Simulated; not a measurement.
Method: DFT PBE, scalar-relativistic, plane waves, PAW. Settings: cutoff 420 eV, Γ-centred meshes spaced at most about 0.3 Å⁻¹, and about 0.25 Å⁻¹ or finer for metals (2π included), Gaussian smearing. Spin is collinear in cells that carry moments; the others ran without spin or lost their moments.

Temperature and zero-point effects are left out.

Compare these two cells of HfNbF₃, each relaxed at this level.

1. (parallel moments up to 3.0 μB)

```yaml
crystal:
  lattice:
    - [4.33667, 0.00000, 0.00000]
    - [0.00000, 4.33667, 0.00000]
    - [0.00000, 0.00000, 4.33667]
  atoms:
    - { symbol: Hf, position: [0.00000, 0.00000, 0.00000] }
    - { symbol: Nb, position: [0.50000, 0.50000, 0.50000] }
    - { symbol: F, position: [0.50000, 0.00000, 0.00000] }
    - { symbol: F, position: [0.00000, 0.50000, 0.00000] }
    - { symbol: F, position: [0.00000, 0.00000, 0.50000] }
```

2. (no moments)

```yaml
crystal:
  lattice:
    - [2.33990, 1.35094, 3.56968]
    - [-2.33990, 1.35094, 3.56968]
    - [0.00000, -2.70188, 3.56968]
  atoms:
    - { symbol: Hf, position: [0.50000, 0.50000, 0.50000] }
    - { symbol: Nb, position: [0.00000, 0.00000, 0.00000] }
    - { symbol: F, position: [0.50000, 0.50000, 0.00000] }
    - { symbol: F, position: [0.00000, 0.50000, 0.50000] }
    - { symbol: F, position: [0.50000, 0.00000, 0.50000] }
```

**Question.** Which is lower in energy, and by how much?

**Answer.** Cell 2 is lower, by 0.33 eV/atom. Cell 1 has the cubic perovskite type, space group Pm-3m (No. 221), 16.3 Å³/atom and no gap on its mesh; cell 2 has space group R-3m (No. 166), 13.5 Å³/atom and no gap. Counting F atoms around Hf and Nb (those within 1.25 times the shortest such distance or 1.15 times the sum of covalent radii, 1.27 where that leaves under three; the shortest distance is added where it exceeds 1.18 times the sum of covalent radii), cell 1 has Hf 6, Nb 12 from 3.1 Å and cell 2 has Hf 6, Nb 6. Their magnetic states differ too. The denser one is the lower, and pressure would at first widen the difference. Both come from invented guesses. The lowest form computed isn't among them: it has space group Amm2 (No. 38), 14.9 Å³/atom and lies 0.48 eV/atom below the best shown.

Spin–orbit coupling, which can matter for Hf, is left out. A magnetic state wasn't ruled out in cells without spin, among them R-3m. Another magnetic order may lie lower. Cells relaxed within their symmetry can be saddle points. Some structure types and database cells were kept out of the candidates from the start, so a known form may be missing.
